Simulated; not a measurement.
**BaGe$_{2}$: zone-centre modes**

Level of theory: DFT PBE, scalar-relativistic, plane waves, PAW. Plane waves to 420 eV; Γ-centred k mesh 10×10×10; Gaussian smearing of 0.10 eV. No spin polarisation. Phonons by linear response, acoustic sum rule imposed.

The cell, relaxed at this level:
```xyz
6
Lattice="-2.4070 2.4070 7.4357 2.4070 -2.4070 7.4357 2.4070 2.4070 -7.4357" Properties=species:S:1:pos:R:3 pbc="T T T"
Ba    0.0000    0.0000    7.4357
Ba    2.4070    0.0000    3.7178
Ge    0.0000    2.4070    4.9590
Ge    0.0000    0.0000    1.2412
Ge    0.0000    2.4070    2.4766
Ge    0.0000    0.0000   13.6301
```

The cell has the ThSi2 type, in a space group that the part of the Crystallography Open Database at hand lists for this formula; it was reached from a generator's guess. In a metal, frequencies depend on the k mesh and the smearing, soft modes most. Spin–orbit coupling is left out, which matters for heavy elements.

**Question.** Is this structure stable against zone-centre distortions?

**Answer.** Yes, at Γ: no optical mode is imaginary. Strains and other wave vectors aren't tested by this run.

**Question.** List the optical modes at Γ (i marks imaginary ones).

**Answer.**
```tsv
frequency (cm⁻¹)	degeneracy
49	2
71	2
80	1
84	2
104	1
110	2
136	1
141	2
204	1
212	1
```

Timing: the PBE phonon run behind this took 6.9 min of wall time on 3 threads of Intel Xeon Platinum 8488C (Sapphire Rapids), with a peak memory of 4.8 GiB. Launch command: `dft run input.yaml --threads 3 --pin off --max-ram 7680MiB --backend cpu --events-out ev --progress --plain --runs-dir out`. The host was shared, so the time is rough. The program was a development build.
